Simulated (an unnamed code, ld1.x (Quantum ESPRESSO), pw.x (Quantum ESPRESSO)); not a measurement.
**From atom to crystal: PAW potential for oxygen (O)**

oxygen (O), PAW, made with ld1.x (Quantum ESPRESSO) 7.5 (PBE, scalar-relativistic). Core [He], reference 2s2 2p4. Waves: 2s (bound): rcut 0.80, rcutus 1.00 bohr; 2s channel at -1.45 Ry: rcut 0.80, rcutus 1.00 bohr; 2p (bound): rcut 2.00, rcutus 2.30 bohr; 2p channel at -0.25 Ry: rcut 2.00, rcutus 2.30 bohr. Local part: all-electron potential smoothed inside 1.10 bohr (lloc = -1). Core correction: Bessel-smoothed model core, default radius (core density twice the valence density). Augmentation charge: PSQ, inside the norm-conserving radii.

Atomic tests: cutoffs needed: 18 Ry and 40 Ry (the cutoffs (Ry, on a coarse ladder) from which the occupation-weighted sum of valence levels, in a spherical-Bessel basis at the reference potential, stays within 10 and 1 mRy of its value at 400 Ry); ghost test: no extra level below or beside the all-electron valence levels (s, p, d, f tested) (spherical-Bessel basis up to 400 Ry, 20 bohr box); configuration tests: 1 of 7 tests not solved or not reliable.

Crystal test: sc O in pw.x 7.5, no spin, 16³ k-points, Fermi–Dirac smearing 0.01 Ry, cutoffs 50/460 Ry. The reference is all-electron LAPW (unnamed code) with the same functional, mesh and smearing; V0 and B0 come from Birch–Murnaghan fits to the pressures at five volumes. Errors are pseudo minus all-electron; Δ is the rms difference of the E(V) curves that follow from these fits, minima aligned, over ±6 % about the mean V0. Mesh and smearing are coarse, so the numbers serve the comparison and aren't converged zero-temperature values; the lattice is a test structure that the element need not adopt. Spin polarisation is left out.

All-electron: a0 = 1.998 Å (V0 = 7.97 Å³/atom), B0 = 169.6 GPa.

Task: How far does the potential miss the all-electron equation of state?

Result: converged, but broken (pressure over 100 GPa off). The pressure does not cross zero within the volumes sampled, so no fit is given. The largest radius (2.30 bohr) exceeds half the bond length (1.89 bohr), so the spheres overlap, which is one possible source of error among others. The pseudo pressure rises with volume over part of the range, a mechanical instability. Atomic configuration tests: 1 of 7 tests not solved or not reliable. A pressure error of this size marks a broken potential; the numbers have no physical meaning.

```json
{"V (Å³/atom)": "7.551", "P all-electron (GPa)": "10.41", "P pseudo (GPa)": "143.38"}
{"V (Å³/atom)": "7.749", "P all-electron (GPa)": "5.11", "P pseudo (GPa)": "133.96"}
{"V (Å³/atom)": "7.948", "P all-electron (GPa)": "0.50", "P pseudo (GPa)": "134.20"}
{"V (Å³/atom)": "8.147", "P all-electron (GPa)": "-3.51", "P pseudo (GPa)": "122.92"}
{"V (Å³/atom)": "8.345", "P all-electron (GPa)": "-7.01", "P pseudo (GPa)": "111.62"}
```

Task: At the middle volume, how do free energy and pressure move when the wave cutoff is lowered (ecutrho held at 460 Ry)?

Result:

```
cutoff (Ry)  shift of F (meV/atom)  shift of P (GPa)
         22                  +68.4             -3.06
         30                  +24.7             +0.19
         40                   +6.1             -0.23
```

The run at the middle volume (165 k-points, 6 iterations) took about 3.3 s on one core of a shared host (AMD EPYC 9R45, 192 threads, 1484 GiB, load 16).
